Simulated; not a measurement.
The elements of this relaxed trial sheet are hidden behind letters. Only a and b repeat, and vacuum parts the sheet from its images along c.

```
lattice vectors (Å)
   3.6212    0.0000    0.0000
   0.0000    3.6212    0.0000
   0.0000    0.0000   23.8000
fractional positions
X 0.0000 0.0000 0.2941
Z 0.5000 0.0000 0.2941
Z 0.0000 0.5000 0.2941
```

Method: DFT PBE, scalar-relativistic, plane waves, PAW. The final run on the 3-atom cell used 420 eV, a Γ-centred 12×12×1 mesh, 0.10 eV smearing and collinear spin.

* Layer group: p4/mmm (No. 61)
* In-plane cell: a = 3.621 Å, b = 3.621 Å, γ = 90.0°
* Area per atom: 4.37 Å²
* Thickness between the outermost nuclei: 0.00 Å
* Energy over the elements: +0.28 eV/atom
* Gap on the 12×12×1 mesh of the 3-atom cell: 0 eV (a metal)
* Net moment per atom: 0.65 μB

Energies are uncorrected and count from the elements' standard states at the same level.

Question: X is a d-block element of period 4 and Z is a p-block element of period 2. Which elements are they?

Answer: X = Cu, Z = O, so the formula is CuO2. Cu at height 0.00 Å has 4 O at 1.81 Å; O at height 0.00 Å has 2 Cu at 1.81 Å. Other elements may fit the hints; this set was computed.

In such compounds of Cu a zero gap at this level may well be an artefact, since no Hubbard U is applied. Another magnetic order may lie lower. Symmetry constrained the relaxation, so the result can be a saddle point.

Wall time of the runs with 3 atoms in the input, where recorded: PBE single point, 8.9 s; PBE cell relaxation (3 runs), 19 to 76 s each. They ran on one thread of Intel Xeon 6975P-C (Granite Rapids). Launch command: `dft run input.yaml --threads 1 --pin off --max-ram 2048MiB --backend cpu --events-out ev --progress --plain --runs-dir out`. Each time covers all that its run computed. The hosts were shared with other jobs. The program was a development build.
